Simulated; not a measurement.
antiNiAs-structured ZrAs

The computed numbers are results of PBE, scalar-relativistic (no spin polarisation) in a plane-wave PAW code at 420 eV, 10×10×6 k-mesh, Gaussian smearing of 0.05 eV. The datasets are the program's generated set soft_2.

```
Zr As
1.0
     3.76462    0.00000    0.00000
    -1.88231    3.26026    0.00000
     0.00000    0.00000    6.69588
Zr As
2 2
Direct
  0.33333 0.66667 0.25000
  0.66667 0.33333 0.75000
  0.00000 0.00000 0.00000
  0.00000 0.00000 0.50000
```

This is a trial structure made by placing the elements on a prototype's sites, so it needn't be the stable form.

The run above is the reference. The same cell was run again with other input settings; several of them aren't fit for production, so the rows show the settings' effect and aren't properties of the material.

| keys changed | outcome | ΔE (meV/atom) | P (GPa) | gap on the mesh (eV) | cell moment (μB) | largest force component (eV/Å) | SCF iterations | rough core-seconds | new warnings |
| --- | --- | --- | --- | --- | --- | --- | --- | --- | --- |
| none (reference) | converged | 0.0 | 0.0 | metal | – | 0.000 | – | – | – |
| scf.occupations.width: 0.05 → null; scf.occupations.method: "gaussian" → "tetrahedron_uncorrected" | converged | 11.8 | 0.1 | metal | – | 0.000 | 7 | 10 | band table not solved further |
| kpoints.mp_grid.grid: [10, 10, 6] → [3, 3, 2]; scf.algorithm: "density_mixing" | converged | 74.7 | 0.8 | metal | – | 0.000 | 7 | 1.3 | – |
| scf.occupations.width: 0.05 → null; scf.occupations.method: "gaussian" → "tetrahedron_uncorrected"; basis.ecutwfc: 420 → "44.1 Ry"; hamiltonian.hubbard: {"sites": [{"species": "Zr", "l": "d", "u_eff": 3.0}], "double_counting": "amf"} | converged | – | 0.1 | metal | – | 0.000 | 8 | 20 | band table not solved further; filled band counts differ across k points |
| scf.occupations.method: "gaussian" → "methfessel_paxton"; scf.occupations.width: 0.05 → 0.1 | converged | -0.1 | 0.0 | metal | – | 0.000 | 7 | 8 | – |
| scf.occupations.width: 0.05 → 0.005 | converged | 0.1 | 0.0 | metal | – | 0.000 | 6 | 8 | – |

These changes also left energy (to 0.1 meV/atom), pressure, gap, moment and forces as in the reference: scf.algorithm: "density_mixing" | accuracy: "high".

ΔE is the energy with the smearing extrapolated to zero. It is left out where the change alters the Hamiltonian or the spin treatment. The varied runs start from atomic densities (corrected by the program's trained start where that serves), with the default search for lower states unless a row changes it.

Problem. What happens with these changes: hamiltonian.hubbard: {"sites": [{"species": "Zr", "l": "d", "u_eff": 2.0}], "double_counting": "fll"}?

Solution. outcome converged, P (GPa) 1.9, gap on the mesh (eV) metal, largest force component (eV/Å) 0.000, SCF iterations 8, rough core-seconds 11, new warnings filled band counts differ across k points.

Changing scf.algorithm only steers the path to self-consistency, so the energy stays within 0.5 meV/atom.

1 further run (cut off, refused for memory, with changed atoms or starts, or in doubt) is left out.

Hardware for the timed runs behind this: 2 threads of Arm Neoverse V2. The hosts were shared, and the program was a development build.
